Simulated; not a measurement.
# Ta₅Si₃ at a changed volume: Quadrupolar parameters

The cell is a COD entry, relaxed with PBE at fixed cell and then changed (volume scaled by 1.02, ions relaxed).

```
Ta Si
1.0
    -3.28008    3.28008    5.97582
     3.28008   -3.28008    5.97582
     3.28008    3.28008   -5.97582
Ta Si
10 6
Direct
  0.81488 0.31488 0.82935
  0.31488 0.48553 0.50000
  0.48553 0.98553 0.17065
  0.98553 0.81488 0.50000
  0.68512 0.51447 0.50000
  0.18512 0.68512 0.17065
  0.01447 0.18512 0.50000
  0.51447 0.01447 0.82935
  0.00000 0.00000 0.00000
  0.50000 0.50000 0.00000
  0.25000 0.25000 0.00000
  0.75000 0.75000 0.00000
  0.86983 0.36983 0.23966
  0.36983 0.13017 0.50000
  0.13017 0.63017 0.76034
  0.63017 0.86983 0.50000
```

Sites (sets of like atoms) are named by element and the number of their first atom in this list.

The numbers come from a DFT calculation (PBE, plane waves and PAW, scalar-relativistic, 420 eV cutoff, Γ-centred 8×8×8 k-points, Fermi–Dirac smearing 0.05 eV).

C_Q = eQV_zz/h, which is 24.18 MHz for Q = 1 b and V_zz = 10²¹ V/m²; η = (V_xx − V_yy)/V_zz. ν_Q = 3|C_Q|/[2I(2I − 1)].

¹⁸¹Ta: I = 7/2, Q = 3170 mb. Quadrupole moments are those of Pyykkö's year-2017 table.

```
site  atoms (order as listed)                                                         first shell  C_Q (MHz)     η  ν_Q (MHz)
 Ta1      1, 2, 3, 4, 5, 6, …  5 Si at 2.62–2.73 Å, 6 Ta at 2.86–3.22 Å; also 5 Ta at 3.47–3.59 Å       -712  0.75       50.9
 Ta9                    9, 10                                 6 Si at 2.57–2.99 Å, 8 Ta at 3.04 Å        941  0.00       67.2
```

An axis of threefold or higher order runs through Ta9, so V_zz lies along it and η is zero.

Si has no stable isotope with a ground-state quadrupole moment in the table, so these sites are left out.

With no gap above 0.1 eV, as in a metal, the gradients converge slowly in k; expect changes of a tenth or more on a denser mesh. Without spin–orbit coupling the gradients at and beside Ta can be off by some per cent, at some sites by more. With these PAW files V_zz is typically within 2 to 3 % of all-electron values, but misses above 10 % occur on Ta.

Cost: the run behind this (16 atoms in its input) took 88 s (wall time) on 4 threads of Intel Xeon Platinum 8488C (Sapphire Rapids), with a peak memory of 1.7 GiB. Launch command: `dft run input.yaml --threads 4 --pin off --max-ram 8192MiB --backend cpu --events-out ev --progress --plain --runs-dir out`. The host was shared with other jobs. The program was a development build.
